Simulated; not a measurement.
# One structure, 3 elements: Be3Cl, Be3Br, Be3I

Plane-wave DFT with scalar-relativistic PAW potentials, cutoff 420 eV, Γ-centred meshes chosen by cell and gap, Gaussian smearing with energies taken to zero width. Every cell was relaxed (cell and atoms) in a run of its own, within the symmetry of its start. Functional: PBE.

All members share space group R-3c and the same sites; only the element on one set of sites changes (Cl, Br, I). Members needn't be the stable form of their composition. Energies over the elements, where given, are against the elements' standard states in the same functional (H₂, N₂, O₂ and halogens uncorrected, Hg as a solid). The first member:

Space group R-3c:H (No. 167). a = 5.384 Å, b = 5.384 Å, c = 12.003 Å, α = 90.00°, β = 90.00°, γ = 120.00°
```csv
atom,site,symmetry,x,y,z
Be,18e,.2,0.5656,0.6667,0.4167
Cl,6b,-3.,0.3333,0.6667,0.1667
```

**Question.** How do size, gap and binding change down the group?

**Answer.**
| compound | V (Å³/atom) | a (Å) | c (Å) | energy over elements (eV/atom) |
| --- | --- | --- | --- | --- |
| Be3Cl | 12.55 | 5.384 | 12.003 | 0.708 |
| Be3Br | 13.90 | 5.612 | 12.232 | 0.849 |
| Be3I | 15.49 | 5.842 | 12.582 | 0.968 |

Over the series the volume grows at each step down the group; all are metallic on the mesh; none is bound against its elements in this structure, and Cl comes closest.

Spin-orbit coupling is left out, which matters for the bands of heavy elements.

Time and hardware: 7 timed runs behind this (inputs of 2 to 8 atoms) needed 4 s to 2.2 min of wall time each (median 13 s), on one thread of Arm Neoverse V1 or Intel Xeon 6975P-C (Granite Rapids), where recorded. Launch command of the longest: `dft run input.yaml --threads 1 --pin off --max-ram 2560MiB --backend cpu --events-out ev --progress --plain --runs-dir out`. Some hosts were shared, and the program was a development build.
